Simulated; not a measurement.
# RaS (CsCl type): response to moved atoms and strain

How does RaS (CsCl type) push back when it is distorted? Each run changes the relaxed cell in one way. This structure was made by substitution into a known type, so it needn't be the compound's stable form.

Computed with an electronic-structure code (DFT PBE, scalar-relativistic, plane waves, PAW, unless a step's input says otherwise).

1 further run of the same task is left out (it didn't finish).

## (1) The starting structure

It takes space group Pm-3m (No. 221, cubic). The conventional cell has a = 3.946 Å, b = 3.946 Å, c = 3.946 Å, α = 90.00°, β = 90.00°, γ = 90.00°. Ra (site symmetry m-3m) has 8 S at 3.42 Å as nearest neighbours. Around S (site symmetry m-3m) lie 8 Ra at 3.42 Å.

Coordinates:

```
Ra S
1.0
     3.94577    0.00000    0.00000
     0.00000    3.94577    0.00000
     0.00000    0.00000    3.94577
Ra S
1 1
Direct
  0.00000 0.00000 0.00000
  0.50000 0.50000 0.50000
```

This cell comes from an earlier session at PBE: 30.716 Å³/atom at 0.01 GPa, on a 10×10×10 mesh.

The changes: atom 2 (S) moved 0.02 Å along z; atom 2 (S) moved 0.12 Å along z; strain e5 = +0.01, atoms carried along; strain e1 = -0.01, atoms carried along; all atoms moved at random (σ = 0.1 Å), cell strained at random (1 %); all atoms moved at random (σ = 0.03 Å), cell strained at random (1 %).

## (2) Atom 2 (S) moved 0.02 Å along z

The input, input.yaml:

```yaml
crystal:
  lattice:
    - [3.9457679868, 0.0, 0.0]
    - [0.0, 3.9457679868, 0.0]
    - [0.0, 0.0, 3.9457679868]
  atoms:
    - { symbol: Ra, position: [0.0, 0.0, 0.0] }
    - { symbol: S, position: [0.5, 0.5, 0.5050687217] }
basis:
  ecutwfc: 600
  ecutrho_ratio: 5
kpoints:
  mp_grid: { grid: [10, 10, 10] }
hamiltonian:
  xc: pbe
scf:
  occupations: { method: gaussian, width: 0.05 }
output:
  forces: true
  stress: true
  eigenvalues: true
```

The program printed, shortened:

```text
Warning: RAYON_NUM_THREADS=2 ignored (pool sized by the plan → 2); use --threads N
[...]
Pseudopotentials: kind: paw
Pseudopotential: Ra, paw, valence charge 20, recommended cutoff 540 eV (normal), Ra.paw
Pseudopotential: S, paw, valence charge 6, recommended cutoff 420 eV (normal), S.paw
Functional definition: PBE
[...]
Crystal: 2 atoms, lattice volume = 61.432 Å³
Basis set: ecut = 600 eV, 2103 PW (Γ), exchange–correlation on 72×72×72 points (8 copies of the dense FFT grid, shifted against one another)
Bands: 17, of which v1, the nominal top of the filled ones, is band 13 counted from 1 (12 counted from 0)
Symmetry: 8 space group operations
Space group: P4mm (ITA 99), of the structure as read, at distance tolerance 3.9e-5 Å
k-points: 126 of 1000 (time reversal used)
[...]
SCF iter   1: F=—  HF=-16263.940081 eV  |F-HF|=—  |Δ(HF+E_count)|=         —  Δρ=2.46e-2  dr2=5.41e-1  ethr=3.10e-3  ⟨swp⟩=8.0  Hψ=13939  notcnv=0
[...]
SCF iter   7: F=-16263.811967 eV  HF=-16263.811967 eV  |F-HF|=2.90e-9  |Δ(HF+E_count)|=   2.43e-7  Δρ=3.09e-6  dr2=4.13e-9  ethr=3.85e-10  ⟨swp⟩=7.8  Hψ=12575  notcnv=0
[...]
SCF converged after 7 iterations
Free energy (F): -16263.811967 eV
[...]
E sigma→0 (E₀):  -16263.811967 eV
Fermi energy:    10.431499 eV
[...]
--- Forces (eV/Å), atoms counted from 1 ---
  atom   1  Ra     0.00000000     0.00000000     0.01880461
  atom   2  S      0.00000000     0.00000000    -0.01880047
[...]
--- Stress (GPa, compression-positive) ---
        0.009925       0.000000       0.000000
        0.000000       0.009925       0.000000
        0.000000       0.000000       0.010357
  P = ⅓ Tr σ = 0.0101 GPa (0.101 kbar)
--- Band table (eV; the first three rows and the last of 126) ---
  k-point 0: bands = ["-53.2879", "-53.2879", "-53.2772", "-53.2772", "-53.2771", "-19.3649", "-1.3548", "-0.7065", "-0.7065", "-0.7057", "9.4655", "9.4672", "9.4672", "11.3949", "11.3975", "12.4644", "17.0651"]
[...]
```

Wall time 14 s (2 threads of an x86-64 CPU, shared host); peak memory 0.57 GiB.

This gives: volume 30.716 Å³/atom, pressure 0.01 GPa, gap on the mesh 1.93 eV.

## (3) Atom 2 (S) moved 0.12 Å along z

input.yaml: that of step 2 with these lines changed.

```diff
@@ -7,3 +7,3 @@
     - { symbol: Ra, position: [0.0, 0.0, 0.0] }
-    - { symbol: S, position: [0.5, 0.5, 0.5050687217] }
+    - { symbol: S, position: [0.5, 0.5, 0.5304123305] }
 basis:
```

The program printed, shortened:

```text
Warning: RAYON_NUM_THREADS=2 ignored (pool sized by the plan → 2); use --threads N
[...]
[... 4 set-up lines as earlier in the session ...]
[...]
Crystal: 2 atoms, lattice volume = 61.432 Å³
Basis set: ecut = 600 eV, 2103 PW (Γ), exchange–correlation on 72×72×72 points (8 copies of the dense FFT grid, shifted against one another)
Bands: 17, of which v1, the nominal top of the filled ones, is band 13 counted from 1 (12 counted from 0)
[... 2 set-up lines as earlier in the session ...]
k-points: 126 of 1000 (time reversal used)
[...]
SCF iter   1: F=—  HF=-16263.936692 eV  |F-HF|=—  |Δ(HF+E_count)|=         —  Δρ=2.47e-2  dr2=5.50e-1  ethr=3.10e-3  ⟨swp⟩=8.0  Hψ=13956  notcnv=0
[...]
SCF iter   7: F=-16263.805261 eV  HF=-16263.805261 eV  |F-HF|=2.80e-9  |Δ(HF+E_count)|=   2.58e-7  Δρ=4.06e-6  dr2=9.08e-9  ethr=3.85e-10  ⟨swp⟩=7.7  Hψ=12562  notcnv=0
[...]
SCF converged after 7 iterations
Free energy (F): -16263.805261 eV
[...]
E sigma→0 (E₀):  -16263.805261 eV
Fermi energy:    10.425905 eV
[...]
--- Forces (eV/Å), atoms counted from 1 ---
  atom   1  Ra    -0.00000000     0.00000000     0.11704360
  atom   2  S      0.00000000     0.00000000    -0.11702437
[...]
--- Stress (GPa, compression-positive) ---
        0.151558       0.000000       0.000000
        0.000000       0.151558       0.000000
        0.000000       0.000000       0.164723
  P = ⅓ Tr σ = 0.1559 GPa (1.559 kbar)
--- Band table (eV; the first three rows and the last of 126) ---
  k-point 0: bands = ["-53.2793", "-53.2780", "-53.2683", "-53.2683", "-53.2672", "-19.3575", "-1.3878", "-0.7016", "-0.7016", "-0.6730", "9.4034", "9.4591", "9.4591", "11.3918", "11.4832", "12.4601", "17.0517"]
[...]
```

It took 14 s on 2 threads of an x86-64 CPU, shared host; peak memory 0.57 GiB.

In short: volume 30.716 Å³/atom, pressure 0.16 GPa, gap on the mesh 1.93 eV.

Forces on the atoms, as numbers:

| atom | x (eV/Å) | y (eV/Å) | z (eV/Å) |
| --- | --- | --- | --- |
| Ra1 | 0.000 | 0.000 | 0.117 |
| S2 | 0.000 | 0.000 | -0.117 |

## (4) Strain e5 = +0.01, atoms carried along

The input, input.yaml:

```yaml
crystal:
  lattice:
    - [3.9457679868, 0.0, 0.0197288399]
    - [0.0, 3.9457679868, 0.0]
    - [0.0197288399, 0.0, 3.9457679868]
  atoms:
    - { symbol: Ra, position: [0.0, 0.0, 0.0] }
    - { symbol: S, position: [0.5, 0.5, 0.5] }
basis:
  ecutwfc: 600
  ecutrho_ratio: 5
kpoints:
  mp_grid: { grid: [10, 10, 10] }
hamiltonian:
  xc: pbe
scf:
  occupations: { method: gaussian, width: 0.05 }
output:
  forces: true
  stress: true
  eigenvalues: true
```

The program printed, shortened:

```text
Warning: RAYON_NUM_THREADS=2 ignored (pool sized by the plan → 2); use --threads N
[...]
[... 4 set-up lines as earlier in the session ...]
[...]
Crystal: 2 atoms, lattice volume = 61.430 Å³
Basis set: ecut = 600 eV, 2063 PW (Γ), exchange–correlation on 72×72×72 points (8 copies of the dense FFT grid, shifted against one another)
Bands: 17, of which v1, the nominal top of the filled ones, is band 13 counted from 1 (12 counted from 0)
[... 1 set-up line as earlier in the session ...]
Space group: Cmmm (ITA 65), of the structure as read, at distance tolerance 3.9e-5 Å
k-points: 186 of 1000
[...]
SCF iter   1: F=—  HF=-16263.940050 eV  |F-HF|=—  |Δ(HF+E_count)|=         —  Δρ=2.46e-2  dr2=5.42e-1  ethr=3.10e-3  ⟨swp⟩=7.9  Hψ=20697  notcnv=0
[...]
SCF iter   7: F=-16263.811955 eV  HF=-16263.811955 eV  |F-HF|=2.87e-9  |Δ(HF+E_count)|=   2.45e-7  Δρ=3.10e-6  dr2=4.17e-9  ethr=3.85e-10  ⟨swp⟩=7.8  Hψ=18535  notcnv=0
[...]
SCF converged after 7 iterations
Free energy (F): -16263.811955 eV
[...]
E sigma→0 (E₀):  -16263.811955 eV
Fermi energy:    10.433481 eV
[...]
--- Forces (eV/Å), atoms counted from 1 ---
  atom   1  Ra     0.00000000    -0.00000000     0.00000000
  atom   2  S      0.00000000    -0.00000000    -0.00000000
[...]
--- Stress (GPa, compression-positive) ---
        0.011894      -0.000000      -0.104600
       -0.000000       0.012551       0.000000
       -0.104600       0.000000       0.011894
  P = ⅓ Tr σ = 0.0121 GPa (0.121 kbar)
--- Band table (eV; the first three rows and the last of 186) ---
  k-point 0: bands = ["-53.2875", "-53.2874", "-53.2777", "-53.2766", "-53.2756", "-19.3644", "-1.3537", "-0.7106", "-0.7061", "-0.7017", "9.4629", "9.4676", "9.4723", "11.3952", "11.3959", "12.4644", "17.0275"]
[...]
```

Run time: 13 s. Hardware: 2 threads of an x86-64 CPU, shared host; peak memory 0.66 GiB.

This gives: volume 30.715 Å³/atom, pressure 0.01 GPa, gap on the mesh 1.92 eV.

## (5) Strain e1 = -0.01, atoms carried along

input.yaml: that of step 4 with these lines changed.

```diff
@@ -2,5 +2,5 @@
   lattice:
-    - [3.9457679868, 0.0, 0.0197288399]
+    - [3.9063103069, 0.0, 0.0]
     - [0.0, 3.9457679868, 0.0]
-    - [0.0197288399, 0.0, 3.9457679868]
+    - [0.0, 0.0, 3.9457679868]
   atoms:
```

The program printed, shortened:

```text
Warning: RAYON_NUM_THREADS=2 ignored (pool sized by the plan → 2); use --threads N
[...]
[... 4 set-up lines as earlier in the session ...]
[...]
Crystal: 2 atoms, lattice volume = 60.818 Å³
Basis set: ecut = 600 eV, 2039 PW (Γ), exchange–correlation on 72×72×72 points (8 copies of the dense FFT grid, shifted against one another)
Bands: 17, of which v1, the nominal top of the filled ones, is band 13 counted from 1 (12 counted from 0)
Symmetry: 16 space group operations
Space group: P4/mmm (ITA 123), of the structure as read, at distance tolerance 3.9e-5 Å
k-points: 126 of 1000
[...]
SCF iter   1: F=—  HF=-16263.937190 eV  |F-HF|=—  |Δ(HF+E_count)|=         —  Δρ=2.46e-2  dr2=5.35e-1  ethr=3.10e-3  ⟨swp⟩=7.9  Hψ=13915  notcnv=0
[...]
SCF iter   7: F=-16263.810012 eV  HF=-16263.810012 eV  |F-HF|=1.64e-9  |Δ(HF+E_count)|=   2.39e-7  Δρ=3.50e-6  dr2=5.29e-9  ethr=3.85e-10  ⟨swp⟩=7.5  Hψ=12457  notcnv=0
[...]
SCF converged after 7 iterations
Free energy (F): -16263.810012 eV
[...]
E sigma→0 (E₀):  -16263.810012 eV
Fermi energy:    10.573644 eV
[...]
--- Forces (eV/Å), atoms counted from 1 ---
  atom   1  Ra    -0.00000000     0.00000000     0.00000000
  atom   2  S      0.00000000     0.00000000     0.00000000
[...]
--- Stress (GPa, compression-positive) ---
        1.119177      -0.000000       0.000000
       -0.000000       0.095318       0.000000
        0.000000       0.000000       0.095318
  P = ⅓ Tr σ = 0.4366 GPa (4.366 kbar)
--- Band table (eV; the first three rows and the last of 126) ---
  k-point 0: bands = ["-53.1298", "-53.1261", "-53.1179", "-53.1179", "-53.1153", "-19.2134", "-1.2478", "-0.5604", "-0.5604", "-0.5252", "9.5814", "9.5814", "9.6439", "11.5034", "11.5155", "12.6643", "17.1613"]
[...]
```

Run time: 8.4 s. Hardware: 2 threads of an x86-64 CPU, shared host; peak memory 0.59 GiB.

Read off: volume 30.409 Å³/atom, pressure 0.44 GPa, gap on the mesh 1.86 eV.

## (6) All atoms moved at random (σ = 0.1 Å), cell strained at random (1 %)

The input, input.yaml:

```yaml
crystal:
  lattice:
    - [3.9842420245, 0.0499061227, -0.0223374672]
    - [0.0499061227, 3.9115107132, 0.0127836807]
    - [-0.0223374672, 0.0127836807, 3.9188848088]
  atoms:
    - { symbol: Ra, position: [-0.005896737, -0.0195961662, -0.0290433571] }
    - { symbol: S, position: [0.505896737, 0.5195961662, 0.5290433571] }
basis:
  ecutwfc: 600
  ecutrho_ratio: 5
kpoints:
  mp_grid: { grid: [10, 10, 10] }
hamiltonian:
  xc: pbe
scf:
  occupations: { method: gaussian, width: 0.05 }
output:
  forces: true
  stress: true
  eigenvalues: true
```

The program printed, shortened:

```text
Warning: RAYON_NUM_THREADS=2 ignored (pool sized by the plan → 2); use --threads N
[...]
[... 4 set-up lines as earlier in the session ...]
[...]
Crystal: 2 atoms, lattice volume = 61.061 Å³
Basis set: ecut = 600 eV, 2023 PW (Γ), exchange–correlation on 72×72×72 points (8 copies of the dense FFT grid, shifted against one another)
Bands: 17, of which v1, the nominal top of the filled ones, is band 13 counted from 1 (12 counted from 0)
Symmetry: 1 space group operations
Space group: P1 (ITA 1), of the structure as read, at distance tolerance 3.9e-5 Å
k-points: 504 of 1000 (time reversal used)
[...]
SCF iter   1: F=—  HF=-16263.909324 eV  |F-HF|=—  |Δ(HF+E_count)|=         —  Δρ=2.51e-2  dr2=5.85e-1  ethr=3.10e-3  ⟨swp⟩=7.9  Hψ=56112  notcnv=0
[...]
SCF iter   7: F=-16263.764181 eV  HF=-16263.764181 eV  |F-HF|=4.00e-10  |Δ(HF+E_count)|=   2.70e-7  Δρ=7.12e-6  dr2=2.45e-8  ethr=3.85e-10  ⟨swp⟩=7.6  Hψ=50519  notcnv=0
[...]
SCF converged after 7 iterations
Free energy (F): -16263.764181 eV
[...]
E sigma→0 (E₀):  -16263.764181 eV
Fermi energy:    10.519884 eV
[...]
--- Forces (eV/Å), atoms counted from 1 ---
  atom   1  Ra     0.05147693     0.17898381     0.27977869
  atom   2  S     -0.05145977    -0.17893823    -0.27969869
[...]
--- Stress (GPa, compression-positive) ---
       -0.000803      -0.165989       0.312643
       -0.165989       1.792575       0.555103
        0.312643       0.555103       1.576354
  P = ⅓ Tr σ = 1.1227 GPa (11.227 kbar)
--- Band table (eV; the first three rows and the last of 504) ---
  k-point 0: bands = ["-53.1467", "-53.1376", "-53.1363", "-53.1285", "-53.1272", "-19.2348", "-1.4408", "-0.6283", "-0.5595", "-0.4495", "9.3196", "9.4257", "9.4923", "11.5474", "11.8094", "12.5667", "17.0590"]
[...]
```

Run time: 49 s. Hardware: 2 threads of an x86-64 CPU, shared host; peak memory 1.1 GiB.

In short: volume 30.531 Å³/atom, pressure 1.12 GPa, mesh gap 2.06 eV.

Forces on the atoms, as numbers:

| atom | x (eV/Å) | y (eV/Å) | z (eV/Å) |
| --- | --- | --- | --- |
| Ra1 | 0.051 | 0.179 | 0.280 |
| S2 | -0.051 | -0.179 | -0.280 |

## (7) All atoms moved at random (σ = 0.03 Å), cell strained at random (1 %)

The input, input.yaml:

```yaml
crystal:
  lattice:
    - [3.9395043847, 0.0570303537, 0.0096094421]
    - [0.0570303537, 4.0070474115, -0.0447802783]
    - [0.0096094421, -0.0447802783, 3.9323415181]
  atoms:
    - { symbol: Ra, position: [-0.0076802707, -0.0106767374, 0.0008801771] }
    - { symbol: S, position: [0.5076802707, 0.5106767374, 0.4991198229] }
basis:
  ecutwfc: 600
  ecutrho_ratio: 5
kpoints:
  mp_grid: { grid: [10, 10, 10] }
hamiltonian:
  xc: pbe
scf:
  occupations: { method: gaussian, width: 0.05 }
output:
  forces: true
  stress: true
  eigenvalues: true
```

The program printed, shortened:

```text
Warning: RAYON_NUM_THREADS=2 ignored (pool sized by the plan → 2); use --threads N
[...]
[... 4 set-up lines as earlier in the session ...]
[...]
Crystal: 2 atoms, lattice volume = 62.054 Å³
Basis set: ecut = 600 eV, 2055 PW (Γ), exchange–correlation on 72×72×72 points (8 copies of the dense FFT grid, shifted against one another)
Bands: 17, of which v1, the nominal top of the filled ones, is band 13 counted from 1 (12 counted from 0)
[... 1 set-up line as earlier in the session ...]
Space group: P1 (ITA 1), of the structure as read, at distance tolerance 4.0e-5 Å
k-points: 504 of 1000 (time reversal used)
[...]
SCF iter   1: F=—  HF=-16263.933159 eV  |F-HF|=—  |Δ(HF+E_count)|=         —  Δρ=2.47e-2  dr2=5.55e-1  ethr=3.10e-3  ⟨swp⟩=8.0  Hψ=56358  notcnv=0
[...]
SCF iter   7: F=-16263.801044 eV  HF=-16263.801044 eV  |F-HF|=3.49e-9  |Δ(HF+E_count)|=   2.91e-7  Δρ=3.76e-6  dr2=8.31e-9  ethr=3.85e-10  ⟨swp⟩=8.1  Hψ=50961  notcnv=0
[...]
SCF converged after 7 iterations
Free energy (F): -16263.801044 eV
[...]
E sigma→0 (E₀):  -16263.801044 eV
Fermi energy:    10.334504 eV
[...]
--- Forces (eV/Å), atoms counted from 1 ---
  atom   1  Ra     0.03678942     0.05833733     0.00539496
  atom   2  S     -0.03678539    -0.05832620    -0.00539366
[...]
--- Stress (GPa, compression-positive) ---
        0.265474      -0.195512      -0.117875
       -0.195512      -1.405690       0.226429
       -0.117875       0.226429       0.436000
  P = ⅓ Tr σ = -0.2347 GPa (-2.347 kbar)
--- Band table (eV; the first three rows and the last of 504) ---
  k-point 0: bands = ["-53.4418", "-53.4360", "-53.4318", "-53.4262", "-53.4233", "-19.5092", "-1.4856", "-0.8915", "-0.8354", "-0.8295", "9.2286", "9.3422", "9.3711", "11.2979", "11.3233", "12.2657", "16.7638"]
[...]
```

It took 44 s on 2 threads of an x86-64 CPU, shared host; peak memory 1.1 GiB.

In short: volume 31.027 Å³/atom, pressure -0.23 GPa, gap on the mesh 1.93 eV.

Forces on the atoms, as numbers:

| atom | x (eV/Å) | y (eV/Å) | z (eV/Å) |
| --- | --- | --- | --- |
| Ra1 | 0.037 | 0.058 | 0.005 |
| S2 | -0.037 | -0.058 | -0.005 |

## (8) The distortions side by side

| change | change of free energy (meV/atom) | largest force (eV/Å) | largest change of stress (GPa) |
| --- | --- | --- | --- |
| atom 2 (S) moved 0.02 Å along z | 0.09 | 0.019 | 0.00 |
| atom 2 (S) moved 0.12 Å along z | 3.45 | 0.117 | 0.16 |
| strain e5 = +0.01, atoms carried along | 0.10 | 0.000 | 0.10 |
| strain e1 = -0.01, atoms carried along | 1.07 | 0.000 | 1.11 |
| all atoms moved at random (σ = 0.1 Å), cell strained at random (1 %) | 23.99 | 0.336 | 1.79 |
| all atoms moved at random (σ = 0.03 Å), cell strained at random (1 %) | 5.56 | 0.069 | 1.41 |

Moving atom 2 by 0.02 Å meets a restoring force of 0.019 eV/Å along the move, a force constant of about 0.9 eV/Å². Moving atom 2 by 0.12 Å meets a restoring force of 0.117 eV/Å along the move, a force constant of about 1.0 eV/Å². The strain e5 = +0.01 changes that stress component by -0.10 GPa (compression positive), a ratio of 10 GPa; that is a secant over a finite strain with the atoms carried along, not the elastic constant. The strain e1 = -0.01 changes that stress component by +1.11 GPa (compression positive), a ratio of 111 GPa; that is a secant over a finite strain with the atoms carried along, not the elastic constant. No change lowers the energy by more than 0.5 meV/atom; other distortions weren't tried. Spin–orbit coupling is left out, though the cell holds Ra; in elements this heavy it can shift levels and gaps by tenths of an eV.

These are semilocal Kohn-Sham gaps, which aren't the measured quantity. Such gaps usually fall short of the measured ones.
